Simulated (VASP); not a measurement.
Wanted: the native input for a VASP 6.6.1 run.

| Property | Result |
| --- | --- |
| Task | single point |
| Functional | PBEsol |
| Potentials or basis | VASP PAW PBE potentials, release 64 (N) |
| Cutoff | 520 eV |
| k mesh | 1 × 1 × 1 |
| Occupations | gaussian, width 0.5 eV |
| Spin | no spin polarisation |
| Further INCAR settings | ALGO = Normal; EDIFF = 1e-06; NBANDS = 12 |

The structure of N2 lies in POSCAR:

```
N
1.0
   10.0000000000      0.0000000000      0.0000000000
    0.0000000000     10.5000000000      0.0000000000
    0.0000000000      0.0000000000     11.0000000000
N
2
Direct
    0.5000000000      0.5000000000      0.4494700000
    0.5000000000      0.5000000000      0.5505300000
```

One way to write it, as run:

INCAR

```
SYSTEM = N
PREC = Accurate ; ENCUT = 520
EDIFF = 1E-6 ; ISMEAR = 0
SIGMA = 0.5 ; LREAL = .FALSE.
LASPH = .TRUE. ; NELM = 100
ALGO = Normal ; ISIF = 2
LWAVE = .FALSE. ; LCHARG = .FALSE.
GGA = PS ; NBANDS = 12
```

KPOINTS

```
Automatic mesh
0
G
  1 1 1
  0 0 0
```

Potentials or basis: VASP PAW PBE potentials, release 64 (N).

Run with:

```sh
$ cat potpaw_PBE.64/N/POTCAR > POTCAR
$ mpirun -np 1 vasp_std > vasp.out
```

Results of the run:

The gap between the frontier levels is 8.05 eV.

Caveat: the standard files for N, O and F lose accuracy on very short bonds.

Wall time 68 s on 1 thread of Intel(R) Xeon(R) Platinum 8259CL CPU @ 2.50GHz (Skylake/Cascade Lake), on a shared host, peak memory 0.84 GiB.
